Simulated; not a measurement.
Strain and the gap of CsBr (rocksalt)

CsBr (rocksalt), relaxed with r2SCAN. The symmetry is Fm-3m (No. 225, cubic); conventional cell a = 7.314 Å, 48.91 Å³ an atom. Cs is surrounded by 6 Br at 3.66 Å; Br is surrounded by 6 Cs at 3.66 Å.

The axes x, y and z are those of this cell:
```
Cs Br
1.0
     0.00000    3.65696    3.65696
     3.65696    0.00000    3.65696
     3.65696    3.65696    0.00000
Cs Br
1 1
Direct
  0.00000 0.00000 0.00000
  0.50000 0.50000 0.50000
```

Unstrained: With PBE the gap is 4.349 eV and direct, at Γ. r2SCAN gives a direct gap of 4.908 eV at Γ. HSE06 gives a direct gap of 5.468 eV at Γ. Meshes: PBE 6×6×6, r2SCAN 6×6×6, HSE06 4×4×4. Strains are changes of length per length. After each strain the atoms were relaxed again with r2SCAN within the symmetry that the strain leaves, so tilts or polar shifts that break it weren't tested; points keep the names that they have in the unstrained zone. Note: simulated data, non-magnetic, for a generated structure that need not be the stable one.

Changes of the least gap in eV (an overlap counts as a negative gap):

| strain | volume change (%) | space group | PBE | r2SCAN | HSE06 | energy rise, r2SCAN (meV/atom) |
| --- | --- | --- | --- | --- | --- | --- |
| uniaxial +1.98 % along [111] | +2.0 | R-3m | -0.057 | -0.057 | -0.061 | 0.8 |
| epitaxial +5.07 % in the xy plane, free normal strain -1.16 % | +9.1 | I4/mmm | -0.269 | -0.275 | -0.287 | 19.5 |
| uniaxial +2.42 % along x | +2.4 | I4/mmm | -0.072 | -0.074 | -0.077 | 2.2 |

Uniaxial +1.98 % along [111], other directions held. HSE06: the gap goes from 5.468 to 5.407 eV (-0.061 eV); with r2SCAN the top three valence levels at Γ, degenerate before, become 2+1 from the top over 18 meV. Stress change with r2SCAN, compression positive: xx -0.23, yy -0.23, zz -0.23, xy -0.04, xz -0.04, yz -0.04 GPa.

Epitaxial +5.07 % in the xy plane, free normal strain -1.16 %. HSE06: the gap goes from 5.468 to 5.181 eV (-0.287 eV); with r2SCAN the top three valence levels at Γ, degenerate before, become 1+2 from the top over 80 meV. Stress change with r2SCAN, compression positive: xx -1.10, yy -1.10, zz 0.00 GPa.

Uniaxial +2.42 % along x, other directions held. HSE06: the gap goes from 5.468 to 5.391 eV (-0.077 eV); with r2SCAN the top three valence levels at Γ, degenerate before, become 2+1 from the top over 34 meV. Stress change with r2SCAN, compression positive: xx -0.60, yy -0.08, zz -0.08 GPa.

Spin-orbit coupling is left out.

The meshes of the hybrids are coarse, so their gaps aren't converged to the digits shown.

The splittings at Γ are without spin-orbit coupling, which regroups them where it is of like size or larger.

Wall time of the runs with 2 atoms in the input: PBE single point (4 runs), 0.73 to 5 s each; r2SCAN single point (4 runs), 1.9 to 10 s each; HSE06 single point (4 runs), 18 s to 4 min each. They ran on 2 to 4 threads (processor not recorded). Launch command of the longest: `dft run input.yaml --threads 2 --pin off --max-ram 2211MiB --backend cpu --events-out ev --progress --plain --runs-dir out`. The times give a sense of scale, and aren't a controlled comparison. The program was a development build.
